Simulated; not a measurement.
The calculation used DFT PBE, scalar-relativistic, plane waves, PAW. All cells share a 420 eV cutoff and Γ-centred k meshes spaced at most about 0.3 Å⁻¹ (about 0.25 or finer for metals, 2π included). No spin polarisation.

All energies are static (0 K, no zero-point motion).

Compare these two cells of Hf4N2O, each relaxed at this level.

A.

```yaml
crystal:
  lattice:
    - [-2.28615, 2.28615, 4.47346]
    - [2.28615, -2.28615, 4.47346]
    - [2.28615, 2.28615, -4.47346]
  atoms:
    - { symbol: Hf, position: [0.74209, 0.74209, 0.00000] }
    - { symbol: Hf, position: [0.25791, 0.25791, 0.00000] }
    - { symbol: Hf, position: [0.50000, 0.00000, 0.50000] }
    - { symbol: Hf, position: [0.00000, 0.50000, 0.50000] }
    - { symbol: N, position: [0.25000, 0.75000, 0.50000] }
    - { symbol: N, position: [0.75000, 0.25000, 0.50000] }
    - { symbol: O, position: [0.00000, 0.00000, 0.00000] }
```

B.

```yaml
crystal:
  lattice:
    - [1.62049, 0.93559, 10.44559]
    - [-1.62049, 0.93559, 10.44559]
    - [0.00000, -1.87118, 10.44559]
  atoms:
    - { symbol: Hf, position: [0.12479, 0.12479, 0.12479] }
    - { symbol: Hf, position: [0.37976, 0.37976, 0.37976] }
    - { symbol: Hf, position: [0.87521, 0.87521, 0.87521] }
    - { symbol: Hf, position: [0.62025, 0.62025, 0.62025] }
    - { symbol: N, position: [0.74915, 0.74915, 0.74915] }
    - { symbol: N, position: [0.25085, 0.25085, 0.25085] }
    - { symbol: O, position: [0.00000, 0.00000, 0.00000] }
```

Task: Which form is favoured at zero pressure, and by what margin per atom?

Result: A is lower, by 19 meV/atom. A has space group I4/mmm (No. 139), 13.4 Å³/atom and no gap on its mesh; B has space group R-3m (No. 166), 13.6 Å³/atom and no gap. Counting N or O atoms around Hf (for each partner element, those within 1.25 times its shortest distance or 1.15 times the sum of covalent radii, where it is the nearest in units of that sum or under 1.3; a slash parts the counts of unlike sites), A has Hf 4/5 and B has Hf 3/6. In A, Hf on a site of symmetry 4mm is surrounded by 4 N at 2.29 Å, 1 O at 2.31 Å and 12 Hf at 3.15–3.25 Å; around N lie 6 Hf at 2.24–2.29 Å; O has 6 Hf at 2.29–2.31 Å; 1 more site not described. In B, around Hf on its first site lie 3 N at 2.29 Å and 12 Hf at 3.09–3.24 Å; N has 6 Hf at 2.19–2.29 Å; O is surrounded by 6 Hf at 2.37 Å; 1 more site not described. Both come from invented guesses. The lowest form computed isn't among them: it has space group P-3m1 (No. 164), 13.5 Å³/atom and lies 21 meV/atom below the best shown.

For metals, differences of a few meV/atom aren't resolved. Spin–orbit coupling, which can matter for Hf, is left out. Cells relaxed within their symmetry can be saddle points. Some structure types and database cells were kept out of the candidates from the start, so a known form may be missing.
